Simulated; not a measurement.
Relaxing titanium (bcc)

All numbers below come from an electronic-structure code, DFT, revPBE, plane waves (420 eV) with PAW, scalar-relativistic. The PAW files were generated under PBE, with cores re-solved for the functional.

k-point mesh 13×13×13, Fermi-Dirac smearing 0.1 eV, no spin polarisation. Cell and atoms relax.

Starting structure:

```yaml
crystal:
  lattice:
    - [-1.6404466475, 1.6404466475, 1.6404466475]
    - [1.6404466475, -1.6404466475, 1.6404466475]
    - [1.6404466475, 1.6404466475, -1.6404466475]
  atoms:
    - { symbol: Ti, position: [0.0, 0.0, 0.0] }
hamiltonian:
  xc: revpbe
  pseudopotentials:
    kind: paw
    paw:
      Ti: "pseudopotentials/Ti.paw"
basis:
  ecutwfc: 420
  fft_grid_basis: typed
kpoints:
  mp_grid: { grid: [13, 13, 13], shift: [0, 0, 0] }
magnetization:
  spin_polarized: false
scf:
  occupations: { method: fermi_dirac, width: 0.1 }
relax:
  max_steps: 60
  f_tol: 0.01
  cell: {}
```

Q: The pressure at the start is 0.3 GPa. By how much does the volume change?

A: From 17.66 to 17.72 Å³ per atom, 0.3 %. The final cell has a = 3.284 Å.

Q: How much energy does the relaxation gain?

A: 0.1 meV per atom.

The revPBE relaxation behind this needed 3.5 s on 2 threads of AMD EPYC 7R43 (Zen 3). Launch command: `dft run input.yaml --threads 2 --pin off --max-ram 5120MiB --backend cpu --events-out ev --progress --plain --runs-dir out`. The host was shared, and the program was a development build.
